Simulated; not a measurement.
**Ba3PbO: the cell at several levels of theory**

The task here is to estimate one member of a computed series from the others.

The runs shown are made with an electronic-structure code. PAW datasets, plane waves, zero pressure. No spin polarisation and no zero-point or thermal motion; the cell was built from a prototype and may be hypothetical.

1 further run of the same task is left out (for a known fault of the program). Runs told in other sessions of the task aren't counted.

### The system as given

The symmetry is Pm-3m (No. 221, cubic); a = 5.357 Å in the conventional setting, 30.74 Å³ an atom. Pb has 12 Ba at 3.79 Å; O has 6 Ba at 2.68 Å; Ba has 2 O at 2.68 Å and 4 Pb at 3.79 Å.

The structure in full:

Space group Pm-3m (No. 221). a = 5.357 Å, b = 5.357 Å, c = 5.357 Å, α = 90.00°, β = 90.00°, γ = 90.00°
```tsv
atom	site	symmetry	x	y	z
Pb	1a	m-3m	0.0000	0.0000	0.0000
O	1b	m-3m	0.5000	0.5000	0.5000
Ba	3c	4/mm.m	0.5000	0.5000	0.0000
```

Set-up of the first run:

File input.yaml:

```yaml
crystal:
  lattice:
    - [5.3566019, 0.0, 0.0]
    - [0.0, 5.3566019, 0.0]
    - [0.0, 0.0, 5.3566019]
  atoms:
    - { symbol: Pb, position: [0.0, 0.0, 0.0] }
    - { symbol: O, position: [0.5, 0.5, 0.5] }
    - { symbol: Ba, position: [0.5, 0.5, 0.0] }
    - { symbol: Ba, position: [0.5, 0.0, 0.5] }
    - { symbol: Ba, position: [0.0, 0.5, 0.5] }
kpoints:
  mp_grid: { grid: [4, 4, 4] }
hamiltonian:
  xc: pbe
scf:
  occupations: { method: fermi_dirac, width: 0.02 }
relax:
  f_tol: 0.005
  cell: {}
```

Command:

```console
> dft run input.yaml --threads 2 --pin off --max-ram 20275MiB --backend cpu --events-out ev --progress --plain --runs-dir out
```

Among the steps run: Relaxation with PBE; Relaxing with r2SCAN; PBEsol: cell and atoms; Relaxing with LDA.

One of the session's tables, all rows but one given; the rest of the session is left out.

It belongs to the step «The cells side by side». 

| level | a (Å) | volume (Å³/atom) |
| --- | --- | --- |
| PBE | 5.514 | 33.538 |
| r2SCAN | 5.487 | 33.033 |
| PBEsol | 5.413 | 31.729 |
| LDA | ? | ? |

**Question.** Estimate the row for LDA.

**Answer.** a (Å): 5.343; volume (Å³/atom): 30.506. In the column «a (Å)» it is the lowest.

From the start to the first minimum the volume moved by +9.1 %. LDA gives the smallest cell and PBE the largest; they differ by 9.9 % in volume, a mean of 3.2 % in length.

Wall time of the runs with 5 atoms in the input: PBEsol relaxation, 6.4 s; PBE relaxation, 8 s; LDA relaxation, 9 s; r2SCAN relaxation, 13 s. They ran on 2 threads of AMD EPYC 7R13 (Zen 3). Each time covers all that its run computed. The hosts were shared, and the program was a development build.
